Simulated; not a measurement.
A single-point calculation of Ti3SiO8 on the sites of tetragonal HfO2 (relaxed group Pmm2) (no longer in that coordination) with a plane-wave code, at the level PBE0. Cell and atoms come from a relaxation with r2SCAN.

Input file:
```yaml
crystal:
  lattice:
    - [3.6386098592, 0.0, 0.0]
    - [0.0, 5.877728895, 0.0]
    - [0.0, 0.0, 6.0456734428]
  atoms:
    - { symbol: Ti, position: [0.0, 0.7526885098, 0.0702941496] }
    - { symbol: Si, position: [0.5, 0.0, 0.412265881] }
    - { symbol: O, position: [0.5, 0.7736114624, 0.5858088242] }
    - { symbol: O, position: [0.5, 0.7748301319, 0.1804013919] }
    - { symbol: O, position: [0.0, 0.0, 0.3414427928] }
    - { symbol: O, position: [0.0, 0.0, 0.8971209531] }
    - { symbol: Ti, position: [0.0, 0.2473114902, 0.0702941496] }
    - { symbol: Ti, position: [0.5, 0.5, 0.4492961916] }
    - { symbol: O, position: [0.5, 0.2263885376, 0.5858088242] }
    - { symbol: O, position: [0.5, 0.2251698681, 0.1804013919] }
    - { symbol: O, position: [0.0, 0.5, 0.3303679226] }
    - { symbol: O, position: [0.0, 0.5, 0.8964975277] }
kpoints:
  mp_grid: { grid: [4, 4, 4] }
  band_path:
    path:
      - [0.0, 0.0, 0.0]
      - [0.5, 0.0, 0.0]
      - [0.5, 0.5, 0.0]
      - [0.0, 0.5, 0.0]
      - [0.0, 0.0, 0.5]
      - [0.5, 0.0, 0.5]
      - [0.5, 0.5, 0.5]
      - [0.0, 0.5, 0.5]
      - [0.411458, 0.166667, -0.5]
      - [-0.5, 0.25, -0.5]
    npoints: 1
hamiltonian:
  xc: pbe0
scf:
  occupations: { method: fixed }
  n_extra_bands: 7
output:
  forces: true
  stress: true
  eigenvalues: true
  write_density: true
  write_potential: true
  elf: true
  volumetric_format: npy
```

Wall time 75 s on 1 × NVIDIA H100 80GB HBM3 with 2 threads of AMD EPYC 7R13 Processor (Zen 3), on a shared host; peak host memory 3.5 GiB.

Abridged output:
```
scf.n_extra_bands = 7 over 44 filled bands (N_el = 88.0): the run solves 51 bands
Functional definition: PBE0
Crystal: 12 atoms, lattice volume = 129.297 Å³
Basis set: ecut = 420 eV, 2531 PW (Γ)
Symmetry: 4 space group operations
Space group: Pmm2 (ITA 25)
k-points: 27 of 64 (time reversal used)
[warm-up without exact exchange]
SCF 1 stopped early in 5 iterations: F = -12688.342468 eV  dr2 = 4.44e-4
[exact exchange on]
Exchange kernel: α = 0.2500, full range, Wigner–Seitz truncation, v(0) = 13666.4620 eV·Å³, q-mesh 4×4×4
preconditioner: auto → none  [insulator: Δε(μ)=6.122 eV  ℏωp=26.1 eV]
SCF 2 stopped early in 8 iterations: F = -12687.795531 eV  dr2 = 2.77e-5
hybrid outer 1: dexx = +1.192e-1 eV, tail = 3.27e-4 eV
SCF 3 converged in 9 iterations: F = -12687.794910 eV  dr2 = 2.12e-9
hybrid outer 2: dexx = +3.185e-5 eV, tail = 2.09e-7 eV, Δε = 6.07e-3 eV, ΔF = 4.45e-2 eV/Å
SCF 4 converged in 3 iterations: F = -12687.794913 eV  dr2 = 1.33e-9
hybrid outer 3: dexx = +3.070e-8 eV, tail = 3.60e-9 eV, Δε = 2.15e-4 eV, ΔF = 6.07e-4 eV/Å
NSCF: frozen V_eff on 10 k-points
hybrid SCF converged: 3 outer / 20 inner (+5 warm-up)
Free energy (F): -12687.794913 eV
Fermi energy:    5.713695 eV
--- Per-component energies (eV) ---
  E_band       = -916.110790
  E_kinetic    = 2283.745084
  E_local      = -6511.254538
  E_nonlocal   = 397.083549
  E_hartree    = 2548.960401
  E_xc         = -730.904510
  E_vxc        = -908.959065
  E_exx        = -318.113952
  E_paw        = -4808.350593
  E_vpaw       = -638.439420
  E_ewald      = -5548.218643
  E_core_change = -0.761682
--- Forces (eV/Å), atoms counted from 1 ---
  atom   1  Ti      0.00000      0.13776    -0.10275
  atom   2  Si      0.00000      0.00000      0.05083
  atom   3  O       0.00000    -0.26476    -0.28066
  atom   4  O       0.00000    -0.05407    -0.01703
  atom   5  O       0.00000      0.00000    -0.19728
  atom   6  O       0.00000      0.00000      0.48149
  atom   7  Ti      0.00000    -0.13776    -0.10275
  atom   8  Ti      0.00000      0.00000      0.12613
  atom   9  O       0.00000      0.26476    -0.28066
  atom  10  O       0.00000      0.05407    -0.01703
  atom  11  O       0.00000      0.00000    -0.05902
  atom  12  O       0.00000      0.00000      0.39875
--- Stress (GPa, compression-positive) ---
       -1.147210       0.000000       0.000000
        0.000000      -3.849323       0.000000
        0.000000       0.000000      -1.822469
  P = ⅓ Tr σ = -2.2730 GPa (-22.730 kbar)
--- Band table (eV; the first three rows and the last of 27) ---
  k-point 0: bands = […, 4.5664, 4.6094, 4.9807, 5.1667, 5.4412, 5.5937, 11.3337, 11.6756, 12.0647, 12.3119, …]
  k-point 1: bands = […, 4.5326, 4.5788, 4.6933, 5.2317, 5.3204, 5.5945, 11.3438, 11.7645, 12.0482, 12.2853, …]
  k-point 2: bands = […, 4.2936, 4.5634, 4.5911, 5.2128, 5.2862, 5.5903, 11.3545, 11.8770, 12.0334, 12.2603, …]
  k-point 26: bands = […, 4.4847, 4.4929, 4.9786, 5.3581, 5.3781, 5.5209, 11.1572, 11.5510, 11.6682, 11.8794, …]
```

The rows of the band table are 0: (0, 0, 0) = Γ, 1: (0, 0, 1/4), 2: (0, 0, -1/2) = Z, 26: (-1/2, -1/2, -1/2) = R.

The file bands.tsv (bands near the Fermi energy, numbered from 0, rounded):
```tsv
# k_distance	band_39	band_40	band_41	band_42	band_43	band_44	band_45	band_46	band_47
# fermi_ev = 5.713695
# [0, 0, 0] at k_distance = 0.000000
# [0.5, 0, 0] at k_distance = 0.863405
# [0.5, 0.5, 0] at k_distance = 1.397896
# [0, 0.5, 0] at k_distance = 2.261300
# [0, 0, 0.5] at k_distance = 3.006759
# [0.5, 0, 0.5] at k_distance = 3.870164
# [0.5, 0.5, 0.5] at k_distance = 4.404655
# [0, 0.5, 0.5] at k_distance = 5.268060
# [0.411458, 0.166667, -0.5] at k_distance = 6.576459
# [-0.5, 0.25, -0.5] at k_distance = 8.152892
# levels_relative_to = fermi_ev
0.000	-1.104	-0.733	-0.547	-0.272	-0.120	5.620	5.962	6.351	6.598
0.863	-1.150	-0.900	-0.636	-0.540	-0.278	5.371	5.688	6.040	6.196
1.398	-0.858	-0.733	-0.639	-0.374	-0.370	5.321	5.783	5.878	6.203
2.261	-1.237	-1.148	-0.862	-0.532	-0.328	5.756	6.110	6.116	6.449
3.007	-1.150	-1.123	-0.501	-0.428	-0.123	5.641	6.163	6.320	6.547
3.870	-1.149	-0.532	-0.274	-0.248	-0.015	5.507	5.790	5.951	6.110
4.405	-1.221	-0.735	-0.356	-0.336	-0.193	5.444	5.837	5.954	6.166
5.268	-1.099	-1.099	-0.943	-0.707	-0.621	5.723	5.931	6.334	6.396
6.576	-1.266	-0.625	-0.351	-0.307	0.032	5.539	5.874	5.993	6.102
8.153	-1.322	-0.658	-0.462	-0.223	0.000	5.483	5.887	5.910	6.137
```
In order the rows are Γ, X, S, Y, Z, U, R, T, (0.411, 1/6, -1/2), U–R (0.50).

Planar averages along the third cell vector, from rho_z.tsv and v_z.tsv (valence density with its augmentation; electrostatic potential energy of an electron, of which only differences have a meaning):
```csv
z (Å),ρ (e/Å³),v_es (eV)
0.00,0.738,2.19
0.40,1.152,-0.07
0.81,1.124,-2.18
1.21,0.837,1.17
1.61,0.685,3.41
2.02,0.848,-0.79
2.42,0.841,-2.28
2.82,0.751,1.57
3.09,0.713,2.52
3.49,0.725,4.72
3.90,0.429,9.65
4.30,0.127,14.29
4.70,0.137,14.10
5.11,0.462,9.16
5.51,0.689,4.93
5.91,0.621,2.59
```

PBE0 gives an indirect gap of 5.29 eV, from k = (0.411, 1/6, -1/2) to S; the least direct gap is 5.48 eV at U–R (0.50 of the way from U). The gap is the least over the mesh and the extra points. The mean pressure at these positions is -2.3 GPa, compression counted positive. The stress of a hybrid is loosely converged here. The largest force is 0.48 eV/Å.

Spin-unpolarised throughout. Whether this structure exists isn't addressed.

The meshes of the hybrids are coarse, so their gaps aren't converged to the digits shown.
